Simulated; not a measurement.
Method: DFT PBE, scalar-relativistic, plane waves, PAW. All cells share a 420 eV cutoff and Γ-centred k meshes spaced about 0.3 Å⁻¹ or finer (0.25 for metals, 2π included). No spin polarisation.

All energies are static (0 K, no zero-point motion).

Two forms of Zr4Sb were relaxed alike.

A. Space group R-3m (No. 166), trigonal, a = 3.340 Å, c = 36.629 Å. Zr on its first site has 3 Sb at 3.04 Å, 3 Zr at 3.13 Å and 6 Zr at 3.34 Å; around Zr on its second site lie 12 Zr at 3.13–3.34 Å; around Sb lie 6 Zr at 3.04 Å and 6 Sb at 3.34 Å.

B. Space group P4/nbm (No. 125), tetragonal, a = 6.551 Å, c = 5.696 Å. Around Zr lie 1 Zr at 2.82 Å, 2 Sb at 2.92 Å, 3 Zr at 3.19–3.29 Å and 7 Zr at 3.52–3.66 Å; Sb is surrounded by 8 Zr at 2.92 Å.

Question: Which would you expect to be lower, and how large is the difference?

Answer: B is lower, by 119 meV/atom. A has Zr and Sb ordered on fcc sites, space group R-3m (No. 166), 23.6 Å³/atom and no gap on its mesh; B has space group P4/nbm (No. 125), 24.4 Å³/atom and no gap. Counting Zr atoms around Sb (those within 1.25 times the shortest such distance or 1.15 times the sum of covalent radii), A has Sb 6 and B has Sb 8. The lower one is the more open, so pressure narrows the difference. Both come from trial cells of a structure search.

Spin–orbit coupling, which can matter for Sb, is left out. Trial moments fell under 0.15 μB along the way in R-3m and P4/nbm; another start might hold them. With atoms moved at random, B came back. A had no clear such test and can be a saddle point.

Wall-clock times, where recorded: PBE single point (2 runs, 5 to 10 atoms), 15 to 36 s each on one thread; PBE cell relaxation (2 runs, 5 to 10 atoms), 81 s to 2 min each on one thread; PBE phonon run, 6.5 min on 3 threads. They ran on AMD EPYC 9R45 (Zen 5). The times give a sense of scale, and aren't a controlled comparison. The hosts were shared, and the program was a development build.
